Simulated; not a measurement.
Level of theory: DFT PBE, scalar-relativistic, plane waves, PAW. All cells share a 420 eV cutoff and Γ-centred k meshes spaced at most about 0.3 Å⁻¹ (about 0.25 or finer for metals, 2π included). Collinear spin in cells that started with moments and kept them past the coarse steps, no spin elsewhere.

All energies are static (0 K, no zero-point motion).

Compare these two cells of CoW5, each relaxed at this level.

A. (no spin)

```xyz
6
Lattice="2.6836 0.0000 0.0000 0.0000 2.6836 0.0000 0.0000 0.0000 12.8015" Properties=species:S:1:pos:R:3 pbc="T T T"
Co    1.3418    1.3418    6.4008
W     0.0000    0.0000    8.2159
W     1.3418    1.3418   10.4960
W     0.0000    0.0000    0.0000
W     1.3418    1.3418    2.3055
W     0.0000    0.0000    4.5856
```

B. (site moments Co 1.2; W 0.1 (×2) μB)

```xyz
6
Lattice="3.1763 0.0000 0.0000 0.0000 3.1763 0.0000 0.0000 0.0000 9.1150" Properties=species:S:1:pos:R:3 pbc="T T T"
Co    0.0000    0.0000    0.0000
W     1.5881    1.5881    1.4164
W     1.5881    1.5881    7.6986
W     0.0000    0.0000    2.9595
W     1.5881    1.5881    4.5575
W     0.0000    0.0000    6.1556
```

Question: Which would you expect to be lower, and how large is the difference?

Answer: B is lower, by 106 meV/atom. A has Co and W ordered on fcc sites, space group P4/mmm (No. 123), 15.4 Å³/atom and no gap on its mesh; B has Co and W ordered on bcc sites, space group P4/mmm (No. 123), 15.3 Å³/atom and no gap. Counting all near atoms (those within 1.25 times the shortest distance at each site; a plus sign parts nearer from farther groups; a slash parts the counts of unlike sites), A has Co 12, W 4+8/8+4 and B has Co 8+6, W 14/8+6/9+5. Their magnetic states differ too, which can make part of the margin. Even the lower one lies +0.13 eV/atom against the reference forms of the elements (uncorrected), so neither is stable at this level. Both come from invented guesses.

These runs have no spin–orbit coupling, which can matter for W. Another magnetic order may lie lower. Trial moments died out on the coarse mesh in P4/mmm; another magnetic start might hold. Cells relaxed within their symmetry can be saddle points.

Wall-clock times with 6 atoms in the input, where recorded: PBE single point, 82 s; PBE cell relaxation (2 runs), 8.4 to 13 min each. They ran on one thread of Intel Xeon at 2.5 GHz (Skylake/Cascade Lake). Launch command: `dft run input.yaml --threads 1 --pin off --max-ram 2560MiB --backend cpu --events-out ev --progress --plain --runs-dir out`. This isn't a like-for-like benchmark. The hosts were shared with other jobs. The program was a development build.
